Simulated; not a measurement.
**Fe3Pt2: rattling a relaxed structure**

It was reached by relaxing an invented guess, and it needn't be the stable form of this composition.

Theory: DFT PBE, scalar-relativistic, plane waves, PAW. Plane waves to 420 eV, a k mesh through Γ of 12×12×12 on the computed 5-atom cell and Gaussian smearing (0.10 eV); collinear spin from starting moments 3.2 3.2 3.2 0.5 0.5 μB.

The cell below (5 atoms, space group R-3m (No. 166)) is relaxed within its symmetry.

```yaml
crystal:
  lattice:
    - [2.13945, 1.23521, 4.35780]
    - [-2.13945, 1.23521, 4.35780]
    - [0.00000, -2.47043, 4.35780]
  atoms:
    - { symbol: Fe, position: [0.00000, 0.00000, 0.00000] }
    - { symbol: Fe, position: [0.40613, 0.40613, 0.40613] }
    - { symbol: Fe, position: [0.59387, 0.59387, 0.59387] }
    - { symbol: Pt, position: [0.78696, 0.78696, 0.78696] }
    - { symbol: Pt, position: [0.21304, 0.21304, 0.21304] }
```

For the test a repeat of it with 10 atoms (edges 4.28, 5.01, 7.41 Å) was strained at random (σ = 1.5 % a component), the atoms were moved at random (σ = 0.05 Å), and all was relaxed again on a coarse 6×6×4 mesh (in the run’s order of axes) with 0.20 eV smearing, with no symmetry imposed.

Spin–orbit coupling, which can matter for Pt, is left out. The magnetic state reached may not be the lowest.

Question: What happens?

Answer: It returns, within 1 meV/atom of the unmoved cell on that mesh and with the same symmetry when read at 0.1 Å. So it is stable against the distortions that fit this cell and that this random move excites. Modes that don't fit the cell aren't tested.

Wall time of the runs, where recorded: PBE single point (10 atoms), 13 s; PBE cell relaxation (2 runs, 5 to 10 atoms), 28 s to 3.1 min each. They ran on 4 threads of AMD EPYC 9R45 (Zen 5). Launch command: `dft run input.yaml --threads 4 --pin off --max-ram 8192MiB --backend cpu --events-out ev --progress --plain --runs-dir out`. Each time covers all that its run computed. The hosts were shared, so the times are rough. The program was a development build.
